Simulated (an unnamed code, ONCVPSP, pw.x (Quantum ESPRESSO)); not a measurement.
pw.x on fcc W: one setting changed

Potential: optimised norm-conserving Vanderbilt (ONCV), ONCVPSP 4.0.1.1 (patched build), PBE; core [Kr] 4d10 4f14, reference 5s2 5p6 5d4 6s1.5 6p0.5; waves: 5s+6s: rc 1.60 bohr, ncon 4, nbas 7, qcut 8.6 1/bohr, 2 projectors; 5p+6p: rc 2.30 bohr, ncon 4, nbas 8, qcut 6.4 1/bohr, 2 projectors; 5d: rc 2.52 bohr, ncon 5, nbas 10, qcut 7.3 1/bohr, 1 projector; local part: polynomial inside 1.20 bohr (lpopt 5, dvloc0 1 Ha); core correction: Teter function, fcfact 4, rcfact 1.7.

The reference run (k-mesh 14³, cutoffs 70/280 Ry, Fermi–Dirac 0.01 Ry, mixing_beta 0.4, conv_thr 1e-9, no spin) gives -2.61 GPa at 16.478 Å³/atom, where all-electron LAPW gives -0.06 GPa. This run, with its own iteration cap, changes tot_charge to 3, a wrong or extreme entry chosen on purpose.

```
&control
  calculation='scf', prefix='x', pseudo_dir='./', outdir='./tmp', tstress=.true., disk_io='none'
/
&system
  ibrav=0, nat=1, ntyp=1, ecutwfc=70, ecutrho=280, nbnd=15,
  occupations='smearing', smearing='fd', degauss=0.01, tot_charge=3
/
&electrons
  conv_thr=1e-09, mixing_beta=0.4, electron_maxstep=70
/
ATOMIC_SPECIES
W 1.0 W.UPF
CELL_PARAMETERS angstrom
  0.00000000 2.01972156 2.01972156
  2.01972156 0.00000000 2.01972156
  2.01972156 2.01972156 0.00000000
ATOMIC_POSITIONS crystal
W 0.0000 0.0000 0.0000
K_POINTS automatic
14 14 14 0 0 0
```

```bash
pw.x < W.scf.in > W.scf.out
```

Task: How does the run end?

Result: It converges in 8 iterations; the free energy moves by -60.74 eV/atom and the pressure by -678.57 GPa. The cell is charged against a uniform background, so energy and pressure depend on the zero of the potential and are not those of the crystal.

```
Message from routine setup:
     using ibrav=0 with symmetry is DISCOURAGED, use correct ibrav instead
     lattice parameter (alat)  =       5.3977  a.u.
     unit-cell volume          =     111.1991 (a.u.)^3
     number of electrons       =        11.00
     number of Kohn-Sham states=           15
     kinetic-energy cutoff     =      70.0000  Ry
     charge density cutoff     =     280.0000  Ry
     scf convergence threshold =      1.0E-09
     Exchange-correlation= PBE
     number of k points=   104  Fermi-Dirac smearing, width (Ry)=  0.0100
     iteration #  1     ecut=    70.00 Ry     beta= 0.40
     total energy              =    -162.90500142 Ry
     estimated scf accuracy    <       1.12146811 Ry
     iteration #  2     ecut=    70.00 Ry     beta= 0.40
     total energy              =    -162.89810324 Ry
     estimated scf accuracy    <       0.14019634 Ry
     iteration #  3     ecut=    70.00 Ry     beta= 0.40
     total energy              =    -162.92765473 Ry
     estimated scf accuracy    <       0.00021456 Ry
     iteration #  4     ecut=    70.00 Ry     beta= 0.40
     total energy              =    -162.92788111 Ry
     estimated scf accuracy    <       0.00006037 Ry
     iteration #  5     ecut=    70.00 Ry     beta= 0.40
     total energy              =    -162.92788661 Ry
     estimated scf accuracy    <       0.00000258 Ry
     iteration #  6     ecut=    70.00 Ry     beta= 0.40
     total energy              =    -162.92788706 Ry
     estimated scf accuracy    <          9.6E-09 Ry
     iteration #  7     ecut=    70.00 Ry     beta= 0.40
     total energy              =    -162.92788706 Ry
     estimated scf accuracy    <          7.3E-09 Ry
     iteration #  8     ecut=    70.00 Ry     beta= 0.40
     the Fermi energy is    19.5204 ev
!    total energy              =    -162.92788706 Ry
     estimated scf accuracy    <          2.9E-10 Ry
     smearing contrib. (-TS)   =      -0.00515817 Ry
     The total energy is F=E-TS. E is the sum of the following terms:
     one-electron contribution =     -23.40406509 Ry
     hartree contribution      =      15.93627629 Ry
     xc contribution           =     -37.73176075 Ry
     ewald contribution        =    -117.72317934 Ry
     convergence has been achieved in   8 iterations
          total   stress  (Ry/bohr**3)                   (kbar)     P=    -6811.73
     Message from routine punch:
     Nothing written, as per user request (disk_io='none')
```

The run took about 8.3 s on one core of a shared host (AMD EPYC 9R45 96-Core Processor, 96 threads, 376 GiB, load 18).

Quantum ESPRESSO was version 7.5.
